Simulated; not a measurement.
Elements on the sites of an ideal zinc blende lattice, at a guessed lattice constant:

```
Be Mg Zn Se Te
1.0
     2.95026    2.95026    5.90052
    -2.95026   -2.95026    5.90052
     8.85078   -5.90052    2.95026
Be Mg Zn Se Te
4 5 1 2 8
Direct
  0.20000 0.00000 0.60000
  0.40000 0.00000 0.20000
  0.80000 0.00000 0.40000
  0.90000 0.50000 0.20000
  0.10000 0.50000 0.80000
  0.60000 0.00000 0.80000
  0.30000 0.50000 0.40000
  0.70000 0.50000 0.60000
  0.50000 0.50000 0.00000
  0.00000 0.00000 0.00000
  0.67500 0.37500 0.40000
  0.87500 0.37500 0.00000
  0.57500 0.87500 0.60000
  0.47500 0.37500 0.80000
  0.97500 0.87500 0.80000
  0.37500 0.87500 0.00000
  0.77500 0.87500 0.20000
  0.17500 0.87500 0.40000
  0.07500 0.37500 0.60000
  0.27500 0.37500 0.20000
```

Cell and atoms were relaxed without symmetry on coarser meshes and computed once more. All numbers below come from DFT PBE, scalar-relativistic, plane waves, PAW.

Settings: cutoff 420 eV, Γ-centred mesh 4×3×2 on the computed 20-atom cell, Gaussian smearing of 0.02 eV; no spin polarisation.

The relaxation ran on 2×2×2 (shifted) and then 3×3×2 k points with a smearing of 0.1 eV, from sites shaken by 0.02 Å.

**Question.** What does the relaxation give?

**Answer.** A volume of 27.48 Å³/atom and a gap on the mesh of 2.17 eV. It lies 0.65 eV/atom below the elements' standard states (static lattices, no corrections for gases). The atoms leave their sites by 0.24 Å (root mean square) and 0.39 Å at most, and the cell stretches by up to 0.7 % at fixed volume.

```yaml
crystal:
  lattice:
    - [3.02255, 3.01885, 5.99161]
    - [-3.02265, -3.01846, 5.99148]
    - [9.10681, -6.07628, 2.99551]
  atoms:
    - { symbol: Be, position: [0.20196, 0.00664, 0.59001] }
    - { symbol: Be, position: [0.38626, 0.00214, 0.21441] }
    - { symbol: Be, position: [0.79490, 0.01535, 0.38541] }
    - { symbol: Be, position: [0.88825, 0.47474, 0.20391] }
    - { symbol: Mg, position: [0.08375, 0.49742, 0.82498] }
    - { symbol: Mg, position: [0.60080, 0.99772, 0.79521] }
    - { symbol: Mg, position: [0.31773, 0.49803, 0.39693] }
    - { symbol: Mg, position: [0.71506, 0.49537, 0.56440] }
    - { symbol: Mg, position: [0.51272, 0.49055, 0.01306] }
    - { symbol: Zn, position: [0.98868, 0.00738, 0.01365] }
    - { symbol: Se, position: [0.70266, 0.34636, 0.37038] }
    - { symbol: Se, position: [0.87458, 0.37265, 0.02871] }
    - { symbol: Te, position: [0.56828, 0.89847, 0.57066] }
    - { symbol: Te, position: [0.48930, 0.39102, 0.79299] }
    - { symbol: Te, position: [0.00147, 0.89322, 0.79131] }
    - { symbol: Te, position: [0.36762, 0.88791, 0.02414] }
    - { symbol: Te, position: [0.75584, 0.86073, 0.21059] }
    - { symbol: Te, position: [0.15268, 0.90084, 0.40287] }
    - { symbol: Te, position: [0.08675, 0.35558, 0.60556] }
    - { symbol: Te, position: [0.24630, 0.35627, 0.20558] }
```

Spin-orbit coupling is left out, which matters for the bands of heavy elements. An odd mesh misses points on the zone edge, so a gap read on it can be too wide.

Cost: 2 runs of about 9.6 core-minutes in all (earlier runs that led there not counted), on Arm Neoverse V1 (shared hosts).